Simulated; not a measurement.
Eigenvalues along a path: PtS (zincblende type)

```
CELL_PARAMETERS angstrom
0.00000 2.17768 2.17768
2.17768 0.00000 2.17768
2.17768 2.17768 0.00000
ATOMIC_POSITIONS crystal
Pt 0.00000 0.00000 0.00000
S 0.25000 0.25000 0.25000
```

The cell comes from a relaxation on PAW files under the same functional, begun from a prototype that needn't be the stable phase.

Computed with an electronic-structure code; functional PBE, scalar-relativistic. Settings: a Γ-centred 12×12×12 k mesh, Fermi–Dirac smearing of 0.08 eV, no spin polarisation. Methods: PAW: frozen-core files, cutoff 420 eV.

This run: volume at 0.52 of the series' base cell.

Spin–orbit coupling is left out, which matters for the heavy atoms. The structure type is held throughout; the real material can change phase at far lower pressure. At this compression frozen-core PAW has no all-electron check here.

Path points, in fractions of the reciprocal vectors: Γ (0.000, 0.000, 0.000), X (-0.500, -0.500, 0.000), U (-0.375, -0.375, 0.250), K (-0.375, 0.000, 0.375), L (0.000, 0.000, 0.500), W (-0.500, -0.250, 0.250). The distance column jumps between branches of the path. Levels in eV from the Fermi level; bands 5 to 14, counted from the lowest band of the run. The gap is zero, the pressure 367.8 GPa.

```
# k(1/Å) point b5 b6 b7 b8 b9 b10 b11 b12 b13 b14
0.000 Γ -22.00 -13.18 -13.18 -13.18 -8.29 -8.29 1.61 3.44 3.44 3.44
0.180 - -21.88 -13.27 -13.10 -13.10 -8.43 -8.23 1.82 3.31 3.31 3.59
0.361 - -21.54 -13.51 -12.85 -12.85 -8.81 -8.04 2.39 2.79 2.79 4.03
0.541 - -21.02 -13.83 -12.44 -12.44 -9.29 -7.75 1.75 1.75 3.17 4.08
0.721 - -20.38 -14.15 -11.88 -11.88 -9.71 -7.39 0.33 0.33 1.93 4.09
0.902 - -19.74 -14.42 -11.20 -11.20 -9.90 -7.00 -1.20 -1.20 -0.45 5.04
1.082 - -19.21 -14.62 -10.46 -10.46 -9.70 -6.63 -2.69 -2.63 -2.63 6.01
1.262 - -18.88 -14.73 -9.80 -9.80 -9.14 -6.37 -4.53 -3.72 -3.72 6.84
1.443 X -18.77 -14.77 -9.51 -9.51 -8.71 -6.27 -5.39 -4.16 -4.16 7.22
1.506 - -18.77 -14.75 -9.56 -9.53 -8.66 -6.32 -5.53 -4.09 -4.02 7.23
1.570 - -18.76 -14.70 -9.68 -9.58 -8.55 -6.45 -5.82 -3.89 -3.71 7.26
1.634 - -18.76 -14.62 -9.80 -9.67 -8.48 -6.63 -6.08 -3.60 -3.36 7.29
1.698 - -18.76 -14.50 -9.91 -9.78 -8.52 -6.83 -6.21 -3.24 -3.04 7.33
1.761 - -18.76 -14.36 -9.99 -9.92 -8.72 -7.04 -6.17 -2.85 -2.77 7.34
1.825 - -18.77 -14.19 -10.08 -10.02 -9.04 -7.25 -5.98 -2.55 -2.42 7.24
1.889 - -18.78 -14.01 -10.25 -10.00 -9.43 -7.45 -5.70 -2.41 -1.97 6.97
1.953 U -18.81 -13.81 -10.43 -10.01 -9.77 -7.65 -5.36 -2.35 -1.50 6.62
2.836 K -18.81 -13.81 -10.43 -10.01 -9.77 -7.65 -5.36 -2.35 -1.50 6.62
3.027 - -18.96 -13.26 -11.20 -10.96 -9.19 -8.19 -4.33 -2.46 -0.04 5.65
3.219 - -19.25 -12.84 -12.28 -11.47 -8.63 -8.02 -4.10 -1.98 1.46 5.09
3.410 - -19.72 -13.03 -12.56 -11.92 -8.91 -7.25 -3.83 -0.76 2.90 5.00
3.601 - -20.31 -13.42 -12.47 -12.32 -8.99 -7.54 -2.10 0.47 4.10 5.32
3.792 - -20.94 -13.50 -12.67 -12.60 -8.87 -7.98 0.09 1.56 4.46 4.64
3.984 - -21.49 -13.39 -12.94 -12.86 -8.63 -8.20 1.67 2.59 3.40 4.29
4.175 - -21.87 -13.25 -13.12 -13.09 -8.39 -8.27 1.82 3.25 3.29 3.70
4.366 Γ -22.00 -13.18 -13.18 -13.18 -8.29 -8.29 1.61 3.44 3.44 3.44
4.522 - -21.91 -13.22 -13.13 -13.13 -8.32 -8.32 1.75 3.22 3.53 3.53
4.679 - -21.66 -13.31 -13.00 -13.00 -8.38 -8.38 1.69 3.04 3.68 3.68
4.835 - -21.27 -13.39 -12.82 -12.82 -8.41 -8.41 0.58 3.63 3.63 3.67
4.991 - -20.81 -13.38 -12.64 -12.64 -8.35 -8.35 -1.03 3.09 3.09 3.96
5.147 - -20.35 -13.20 -12.50 -12.50 -8.13 -8.13 -2.78 2.15 2.15 3.44
5.303 - -19.97 -12.84 -12.43 -12.43 -7.80 -7.80 -4.42 1.14 1.14 2.92
5.459 - -19.74 -12.41 -12.39 -12.39 -7.48 -7.48 -5.68 0.37 0.37 2.60
5.616 L -19.65 -12.39 -12.39 -12.19 -7.34 -7.34 -6.17 0.07 0.07 2.49
5.743 - -19.62 -12.42 -12.34 -12.19 -7.38 -7.35 -6.18 0.04 0.07 2.64
5.871 - -19.51 -12.50 -12.32 -12.02 -7.57 -7.36 -6.15 -0.09 0.06 3.08
5.998 - -19.35 -12.64 -12.35 -11.64 -7.98 -7.36 -6.01 -0.40 0.03 3.75
6.126 - -19.16 -12.81 -12.32 -11.10 -8.52 -7.36 -5.80 -0.98 -0.03 4.57
6.253 - -18.98 -12.98 -12.21 -10.43 -9.11 -7.35 -5.61 -1.78 -0.13 5.43
6.381 - -18.84 -13.13 -11.99 -10.01 -9.35 -7.37 -5.54 -2.61 -0.25 6.16
6.508 - -18.75 -13.22 -11.70 -10.42 -8.66 -7.45 -5.71 -3.19 -0.36 6.57
6.636 W -18.71 -13.26 -11.49 -10.70 -8.19 -7.58 -5.88 -3.38 -0.40 6.68
6.726 - -18.72 -13.38 -11.34 -10.67 -8.16 -7.60 -5.88 -3.41 -0.49 6.76
6.816 - -18.72 -13.65 -10.98 -10.59 -8.08 -7.68 -5.89 -3.51 -0.76 6.98
6.906 - -18.73 -13.95 -10.55 -10.45 -7.92 -7.80 -5.89 -3.65 -1.19 7.32
6.996 - -18.74 -14.23 -10.27 -10.15 -7.97 -7.64 -5.89 -3.80 -1.76 7.59
7.087 - -18.75 -14.46 -10.06 -9.85 -8.18 -7.24 -5.87 -3.95 -2.42 7.41
7.177 - -18.76 -14.63 -9.83 -9.65 -8.40 -6.77 -5.81 -4.06 -3.13 7.30
7.267 - -18.77 -14.74 -9.61 -9.54 -8.61 -6.39 -5.61 -4.14 -3.80 7.24
7.357 X -18.77 -14.77 -9.51 -9.51 -8.71 -6.27 -5.39 -4.16 -4.16 7.22
```

Cost: the run behind this (2 atoms in its input) needed 5 s on one thread of Arm Neoverse V1, with a peak memory of 0.3 GiB. Command: `dft run input.yaml --threads 1 --pin off --max-ram 2048MiB --backend cpu --events-out ev --progress --plain --runs-dir out`. The host was shared with other jobs. The program was a development build.
